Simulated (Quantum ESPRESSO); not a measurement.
# ZrB under changes of volume

One of the cells (16.324 Å³/atom); the others are scaled copies at fixed shape and fractional positions:

```xyz
2
Lattice="3.3063 0.0000 0.0000 0.0000 3.3548 0.0000 0.0000 0.0000 2.9433" Properties=species:S:1:pos:R:3 pbc="T T T"
Zr    0.0000    1.6774    0.4210
B     1.6531    0.0000    2.2619
```

The cell was built by a generator and needn't be a form met in nature.

* Program: Quantum ESPRESSO 7.5
* Functional: PBE
* Potentials or basis: SSSP 1.3 efficiency PBE
* Cutoff: 748 eV
* Density cutoff: 5987 eV
* k mesh: 8 × 8 × 9
* Occupations: fermi-dirac, width 0.05 eV
* Spin: no spin polarisation

```tsv
volume (Å³/atom)	energy over the lowest point (meV/atom)	pressure (GPa)	largest force (eV/Å)
15.344	0.00	-10.5	0.423
15.671	23.62	-12.6	0.345
15.997	51.35	-14.5	0.272
16.324	82.75	-16.2	0.202
16.650	?	?	?
16.977	154.94	-19.1	0.076
17.303	195.05	-20.3	0.019
```

Task: What does the run at 16.650 Å³/atom give?

Result: Energy over the lowest point 117.40 meV/atom; pressure -17.7 GPa; largest force 0.137 eV/Å.

Worked out: A Birch-Murnaghan fit of order 3 (a polynomial in V^(-2/3)) to the other rows has no minimum within the range. It gives 117.34 meV/atom at 16.650 Å³/atom, against the run's 117.40, and -dE/dV = -17.7 GPa, against -17.7.

Energies are extrapolated to zero smearing.

Run times: 7 timed runs behind this (PBE single point; inputs of 2 atoms) took 29 to 33 s of wall time each (median 31 s), on one thread of Arm Neoverse V2. Launch command: `OMP_NUM_THREADS=1 pw.x -in pw.in > pw.out`. The hosts were shared with other jobs, which can slow a run.
